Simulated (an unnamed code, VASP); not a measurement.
## RbCl: VASP beside the unnamed code

```
CELL_PARAMETERS angstrom
4.56498 0.00000 0.00000
0.00000 4.56498 0.00000
0.00000 0.00000 23.80000
ATOMIC_POSITIONS crystal
Rb 0.00000 0.00000 0.29412
Cl 0.50000 0.50000 0.29412
```

Alike in both runs: functional PBE; k mesh 6 × 6 × 1; occupations gaussian, width 0.02 eV; no spin polarisation.

The unnamed code relaxed the structure, and its values are those at the end. VASP's run is a single point on that final structure, the one shown.

|  | VASP | unnamed code |
| --- | --- | --- |
| version | VASP 6.6.1 | unnamed code |
| potentials or method | VASP PAW PBE potentials, release 64 (Rb_sv, Cl) | scalar-relativistic, plane waves, PAW |
| plane-wave cutoff (eV) | 520 | 420 |
| valence electrons in the cell | 16 | 16 |

|  | VASP | unnamed code | unnamed code less VASP |
| --- | --- | --- | --- |
| gap on the k mesh at the Fermi level (eV) | 4.59 | 4.59 | +0.003 |
| least direct gap on the mesh (eV) | 4.59 | 4.59 | +0.003 |

With one functional, cell and mesh, what is left measures potentials, basis and numerics.

PBE gaps usually lie below the measured ones, often by a third to a half.

Cost of the runs:

- unnamed code: 12 s of wall time on 1 thread of an Arm Neoverse V1, started by `dft run input.yaml --threads 1 --pin off --max-ram 2048MiB --backend cpu --events-out ev --progress --plain --runs-dir out`.

Each run was timed once on a shared host, so it is rough. The unnamed code's time covers its whole relaxation, of 2 steps. The unnamed code was a development build.
